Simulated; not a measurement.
## Levels of theory for BeCdO2 (ordering on zincblende)

All numbers come from an electronic-structure code. These are computed values for a non-magnetic cell that may be hypothetical; none is a measurement.

Structure: BeCdO2 as one 4-atom ordering (R3m) on the zincblende lattice, at its r2SCAN minimum. The symmetry is R3m (No. 160, trigonal); conventional cell a = 3.049 Å, c = 16.336 Å, 10.96 Å³ an atom. Be is surrounded by 4 O at 1.55–1.84 Å; Cd is surrounded by 4 O at 2.14 Å; O is surrounded by 3 Be at 1.84 Å and 1 Cd at 2.14 Å; O is surrounded by 1 Be at 1.55 Å and 3 Cd at 2.14 Å.

Relaxed lattice by functional, symmetry kept:
```tsv
functional	k mesh	a (Å)	c (Å)	volume (Å³/atom)
PBE	10×10×10	3.086	16.444	11.30
r2SCAN	8×8×8	3.049	16.336	10.96
```

Band edges at fixed r2SCAN geometry:

| level | k mesh | gap (eV) | kind | edges | least direct gap (eV) | rough cost |
| --- | --- | --- | --- | --- | --- | --- |
| PBE | 10×10×10 | 0.88 | direct | Γ | 0.88 | 19 core-seconds |
| PBE+SOC | 10×10×10 | 0.88 | direct | Γ | 0.88 | 80 core-seconds |
| r2SCAN | 10×10×10 | 1.26 | direct | Γ | 1.26 | 40 core-seconds |
| HSE06 | 6×6×6 | 2.25 | direct | Γ | 2.25 | 4 core-minutes |
| PBE0 | 6×6×6 | 2.96 | direct | Γ | 2.96 | 4 core-minutes |

PBE, PBE+SOC: smearing of 0.02 eV; the others have fixed occupations.
Wave cutoffs: 420 eV, 500 eV (r2SCAN).
Costs come from shared machines and give only the order; PBE's includes the band path. The runs had 2 threads of Arm Neoverse V1, on a shared host.

HSE06 gives a direct gap of 2.25 eV at Γ. Spin-orbit coupling changes the PBE gap by -0.003 eV, to 0.88 eV.

r2SCAN covers 28 % of the step from PBE to HSE06, while HSE06 needs about 6 times r2SCAN's rough cost (on a coarser mesh). For gaps to 0.1 eV, spin-orbit coupling (up to 0.003 eV on PBE's least or direct gap) can be left out. All these functionals give a gap of the same kind, direct.

Only the levels marked +SOC include spin-orbit coupling.
